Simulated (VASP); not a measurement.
# GaBi in VASP: one cell, several levels of theory

GaBi in the zincblende structure is computed at one geometry. Runs: PBE, r2SCAN, LDA, PBEsol, PBE+SOC. The results are then set beside those of the unnamed code for the same cell. This is a trial cell built on a prototype, not taken from a measured structure, and it needn't be the compound's ground state.

Program: VASP 6.6.1. PAW datasets, plane waves. Computed, not measured; no magnetism was allowed, and the structure may never have been made.

**1. Starting point**

The cell comes from an earlier relaxation with r2SCAN in another program.

It is cubic, F-43m (No. 216); a = 6.358 Å in the conventional setting, 32.12 Å³ an atom. Near Ga stand 4 Bi at 2.75 Å; near Bi stand 4 Ga at 2.75 Å.

Coordinates:

```
CELL_PARAMETERS angstrom
0.00000 3.17891 3.17891
3.17891 0.00000 3.17891
3.17891 3.17891 0.00000
ATOMIC_POSITIONS crystal
Ga 0.00000 0.00000 0.00000
Bi 0.25000 0.25000 0.25000
```

**2. PBE at this geometry**

File INCAR:

```
ENCUT = 520.000000
SIGMA = 0.020000
EDIFF = 1.00e-07
GGA = PE
PREC = Accurate
IBRION = -1
ISIF = 2
ISMEAR = -1
NBANDS = 21
NELM = 120
NSW = 0
LASPH = .TRUE.
LCHARG = .FALSE.
LWAVE = .FALSE.
LREAL = .FALSE.
```

File KPOINTS:

```
KPOINTS created by Atomic Simulation Environment
0
Gamma
8 8 8
0 0 0
```

File KPOINTS_OPT:

```
special points
6
Reciprocal
0.0000000000 0.0000000000 0.0000000000 1
0.5000000000 0.0000000000 0.5000000000 1
0.5000000000 0.2500000000 0.7500000000 1
0.3750000000 0.3750000000 0.7500000000 1
0.5000000000 0.5000000000 0.5000000000 1
0.6250000000 0.2500000000 0.6250000000 1
```

File POSCAR:

```
Ga Bi
 1.0000000000000000
    -0.0000000000000000    3.1789070328371611    3.1789070328371611
     3.1789070328371611    0.0000000000000000    3.1789070328371611
     3.1789070328371611    3.1789070328371611    0.0000000000000000
 Ga  Bi
   1   1
Cartesian
  0.0000000000000000 -0.0000000000000000 -0.0000000000000000
  1.5894535164185803  1.5894535164185803  1.5894535164185803
```

Potentials: the recommended PBE PAW datasets, 28 valence electrons in the neutral cell.

**3. Single point with r2SCAN**

Edit INCAR of step 2 so:

```diff
@@ -3,3 +3,4 @@
 EDIFF = 1.00e-07
-GGA = PE
+ALGO = Normal
+METAGGA = R2SCAN
 PREC = Accurate
```

KPOINTS is that of step 2.

KPOINTS_OPT is that of step 2.

POSCAR is that of step 2.

**4. LDA at this geometry**

Edit INCAR of step 3 so:

```diff
@@ -3,4 +3,3 @@
 EDIFF = 1.00e-07
-ALGO = Normal
-METAGGA = R2SCAN
+GGA = CA
 PREC = Accurate
```

KPOINTS is that of step 3.

KPOINTS_OPT is that of step 3.

POSCAR is that of step 3.

Potentials: the recommended LDA PAW datasets, 28 valence electrons in the neutral cell.

**5. PBEsol at this geometry**

Edit INCAR of step 4 so:

```diff
@@ -3,3 +3,3 @@
 EDIFF = 1.00e-07
-GGA = CA
+GGA = PS
 PREC = Accurate
```

KPOINTS is that of step 4.

KPOINTS_OPT is that of step 4.

POSCAR is that of step 4.

Potentials: the recommended PBE PAW datasets, 28 valence electrons in the neutral cell.

**6. Single point with PBE+SOC**

File INCAR:

```
ENCUT = 520.000000
SIGMA = 0.020000
EDIFF = 1.00e-07
GGA = PE
PREC = Accurate
IBRION = -1
ISIF = 2
ISMEAR = -1
NBANDS = 39
NELM = 120
NSW = 0
LASPH = .TRUE.
LCHARG = .FALSE.
LWAVE = .FALSE.
LSORBIT = .TRUE.
GGA_COMPAT = .FALSE.
LREAL = .FALSE.
MAGMOM = 0.0 0.0 0.0 0.0 0.0 0.0
```

KPOINTS is that of step 5.

KPOINTS_OPT is that of step 5.

POSCAR is that of step 5.

Q: Predict the outcome of this session. Wanted: for each run, gap; pressure; the unnamed code: gap; the unnamed code: pressure.

**Answer**, as computed:

```
  level  gap (eV)  pressure (GPa)  unnamed: gap (eV)  unnamed: pressure (GPa)
    PBE     -0.39            1.82             -0.38                    1.82
 r2SCAN     -0.17           -0.09             -0.16                   -0.09
    LDA     -0.46           -1.66             -0.47                   -1.76
 PBEsol     -0.43           -0.43             -0.43                   -0.40
PBE+SOC     -0.90            2.38             -0.90                    2.35
```

A negative gap is an overlap of bands.

No gap over 0.02 eV opens at any of these levels. The PBE bands overlap with and without spin-orbit coupling. Leaving spin-orbit runs aside: At this one volume the pressure spans -1.7 GPa (LDA) to 1.8 GPa (PBE): PBE wants the largest cell and LDA the smallest. The two programs agree on the overlap of the bands within 0.02 eV, far less than the spread between functionals. The two codes have different PAW datasets and cutoffs. LDA means the Perdew–Zunger form in VASP and the Perdew–Wang form in the unnamed code.
